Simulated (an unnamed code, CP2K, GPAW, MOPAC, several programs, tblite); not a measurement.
# What each method gives for Cu2O (antifluorite)

Cu2O in the antifluorite structure, relaxed with r2SCAN in the unnamed code, was computed with several methods. It is cubic, Fm-3m (No. 225); a = 5.093 Å in the conventional setting, 11.01 Å³ an atom. Around O lie 8 Cu at 2.21 Å; around Cu lie 4 O at 2.21 Å. (Calculated; spin-unpolarised; the phase may be known or hypothetical.)

```
O Cu
1.0
     0.00000    2.54628    2.54628
     2.54628    0.00000    2.54628
     2.54628    2.54628    0.00000
O Cu
1 2
Direct
  0.00000 0.00000 0.00000
  0.25000 0.25000 0.25000
  0.75000 0.75000 0.75000
```

Gaps and times are for a single point on this cell; volume and bulk modulus come from each method's own relaxation or energy curve at fixed shape. Times are rough, from shared hosts (Arm Neoverse N1), and each method has its own mesh and cell size. A star marks a curve whose lowest point is an end point. PM7 (MOPAC), GFN1-xTB (tblite), GFN2-xTB (tblite) treat a cluster of cells at its zone centre, which samples few k points: where these miss a band edge, the gap comes out too large for that reason alone. Gaps from k meshes are read at a limited set of points (mesh, symmetry points, PBE's band edges), so each method's own least gap may be somewhat smaller. xTB and the PM methods were fitted mostly to molecules, and can miss a solid's gap by electronvolts. Minimal bases can be far off for gaps. d marks a direct gap, i an indirect one (no mark: not told apart), a dash a value that wasn't computed or didn't pass its checks.

| method | kind | gap (eV) | own volume (Å³/atom) | bulk modulus (GPa) | atoms computed | processor time |
| --- | --- | --- | --- | --- | --- | --- |
| light PBE (260 eV and a coarse mesh) | light plane-wave | overlap 0.06 | – | – | 3 | 1.4 s |
| PBE | semilocal | overlap 0.17 | 11.51 | 118 | 3 | 3.5 s |
| PBE/single zeta (GPAW) | small basis | overlap 0.04 | – | – | 3 | – |
| r2SCAN | semilocal | overlap 0.13 | 11.01 | 138 | 3 | 9.3 s |
| GFN1-xTB (tblite) | tight binding | 0 | 11.85 | 118 | 96 | – |
| GFN2-xTB (tblite) | tight binding | 0 | – | – | 96 | – |
| PBE/SZV (CP2K) | small basis | overlap 0.06 | 12.28* | 102* | 3 | – |
| PBE/DZVP (CP2K) | small basis | overlap 0.13 | 11.62 | 114 | 3 | – |
| PM7 (MOPAC) | semi-empirical | 2.78 | – | – | 96 | – |

Volumes against r2SCAN's: PBE +4.6 %, GFN1-xTB (tblite) +7.7 %, PBE/DZVP (CP2K) +5.6 %.

With PBE and r2SCAN the bands overlap or touch, or nearly. Semilocal functionals can close a real gap, so this doesn't show a metal; small gaps of other methods may in turn close between the points read or with spin-orbit coupling, and the solid may be a semimetal.
